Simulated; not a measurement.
**C (diamond)**

Level of theory: DFT, PBE, scalar-relativistic, no spin polarisation; plane waves to 420 eV with PAW datasets, Γ-centred 20×20×20 mesh, 0.05 eV Gaussian smearing; PAW files: the program's generated set soft_2.

```
C
1.0
     0.00000    1.78565    1.78565
     1.78565    0.00000    1.78565
     1.78565    1.78565    0.00000
C
2
Direct
  0.75000 0.75000 0.75000
  0.50000 0.50000 0.50000
```

Path: Γ–X–U | K–Γ–L–W–X, with Γ = (0.000, 0.000, 0.000), X = (0.500, 0.000, 0.500), U = (0.625, 0.250, 0.625), K = (0.375, 0.375, 0.750), L = (0.500, 0.500, 0.500), W = (0.500, 0.250, 0.750) in reciprocal vectors of the calculation's cell.

Bands as a text map, energy in eV from the Fermi level (dashes), each leg drawn with the same width:
```
  3.71 |      *       **      * *                   *   
  3.43 |**       *   *         *                        
  3.14 |  *         *                                *  
  2.86 |        ****                                  * 
  2.57 |   *   **                                      *
  2.29 |    * *                                         
  2.00 |     *                                          
  1.71 |                                                
  1.43 |                                                
  1.14 |                                                
  0.86 |                                                
  0.57 |                                                
  0.29 |                                                
  0.00 |------------------------------------------------
 -0.29 |                                                
 -0.57 |                                                
 -0.86 |                                                
 -1.14 |                                                
 -1.43 |                                                
 -1.71 |                                                
 -2.00 |*                     ***                       
 -2.29 |                     ** *                       
 -2.57 | *                       *                      
 -2.86 | *                  *                           
 -3.14 |                          *                     
 -3.43 |                                                
 -3.71 |  *                * *     *                    
 -4.00 |                         *                      
        Γ      X      UK       Γ       L       W       X
```

Problem. By these bands, is it a metal or an insulator, and if it has a gap, where are the band edges on this path?

Solution. An insulator with a gap of 4.13 eV on the path, the valence band topping at Γ and the conduction band bottoming between Γ and X; the smallest direct gap is 5.58 eV.

Within 0.6 eV of the edges the projected states are 100 % C 2p at the top of the valence band and 56 % C 2p at the bottom of the conduction band. 

Kohn–Sham gaps of semilocal functionals lie under measured ones, often by a third or more.

Run time: the PBE single point behind this (2 atoms in its input) needed 11 s on 2 threads (processor not recorded). The program was a development build.
